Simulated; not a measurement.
LaZn: pressure and energy above given cell against volume ratio

Plane-wave density functional theory, PAW datasets, Gaussian smearing 0.05 eV: equation of state, the given zero-pressure cell scaled in volume with shape and atoms relaxed. The results are calculated, by an electronic-structure code.

The cell before it is scaled or strained (space group Pm-3m, No. 221):
```
LaZn
1.0
      3.7783     0.0000     0.0000
      0.0000     3.7783     0.0000
      0.0000     0.0000     3.7783
La Zn
1 1
Direct
  0.00000 0.00000 0.00000
  0.50000 0.50000 0.50000
```

Settings of every row: functional rPW86-PBE; exact exchange fraction 0; fraction rule fixed; exchange screening 0 Å⁻¹; dispersion rVV10; spin treatment none; moment partition spheres; spin axis none; wave cutoff 420 eV; k mesh 8x8x8.

Atom hubbard u: 0 on all atoms.

Limits: no spin-orbit coupling, which matters for these elements.

```
row  volume ratio  V (Å³/atom)  pressure (GPa)  energy above given cell (meV per atom)
  1          0.96        25.89            2.16                                    6.92
  2          0.98       26.429            1.02                                    1.65
  3             1       26.969               0                                       0
  4          1.02       27.508               ?                                       ?
  5          1.04       28.048           -1.77                                    6.21
```

Question: what pressure and energy above given cell should row 4 give?

Worked fit of pressure. Take u = (V_r/V)^(2/3) − 1 with V_r = 26.699 Å³ an atom, which is twice the finite (Eulerian) strain; such expansions in the strain, on which the Birch-Murnaghan equation of state is built, carry the rest volume and the bulk modulus. The shown rows have u = 0.02072, 0.0068, -0.00669, -0.03233. Least squares give pressure = 0.498 + 76.23 × u + 188.8 × u² GPa; a straight line predicts inner rows, each left out in turn, worse (root mean square 0.083 against 0.0098 GPa). The rows lie off it by 0.00, -0.01, 0.00, 0.00. The pressure vanishes at u = -0.0066, or V = 26.97 Å³ an atom, and there the bulk modulus with shape and atoms relaxed is B = −V dP/dV = (2/3)(1 + u) dP/du = 48.8 GPa. The withheld row has u = -0.0197, so the fit gives 0.498 + 76.23 × (-0.0197) + 188.8 × (-0.0197)² = -0.93 GPa.

The calculation gave -0.93 GPa. The fit meets it to the printed digit.

Worked fit of energy above given cell. Take u = (V_r/V)^(2/3) − 1 with V_r = 26.699 Å³ an atom, which is twice the finite (Eulerian) strain; such expansions in the strain, on which the Birch-Murnaghan equation of state is built, carry the rest volume and the bulk modulus. The shown rows have u = 0.02072, 0.0068, -0.00669, -0.03233. Least squares give energy above given cell = 0.394 + 121.64 × u + 9327.1 × u² meV per atom; a straight line predicts inner rows, each left out in turn, worse (root mean square 4.1 against 0.0055 meV per atom). All shown rows lie on it to the printed digit. Its lowest point lies at u = -0.0065, or V = 26.96 Å³ an atom, and the curvature there gives the bulk modulus with shape and atoms relaxed, B = (4/9)(1 + u)² E″(u)/V = 48.6 GPa. The withheld row has u = -0.0197, so the fit gives 0.394 + 121.64 × (-0.0197) + 9327.1 × (-0.0197)² = 1.62 meV per atom.

The calculation gave 1.63 meV per atom. The fit lies 0.01 meV per atom (0.14 % of the column's range) below it, one unit of the last digit.

Timing: 5 of the runs behind this (inputs of 2 atoms) took 0.81 to 0.83 s of wall time each (median 0.81 s), on 4 threads of Arm Neoverse V2. Launch command: `dft run input.yaml --threads 4 --pin off --max-ram 6144MiB --backend cpu --events-out ev --progress --plain --runs-dir out`. The hosts were shared with other jobs. The program was a development build.
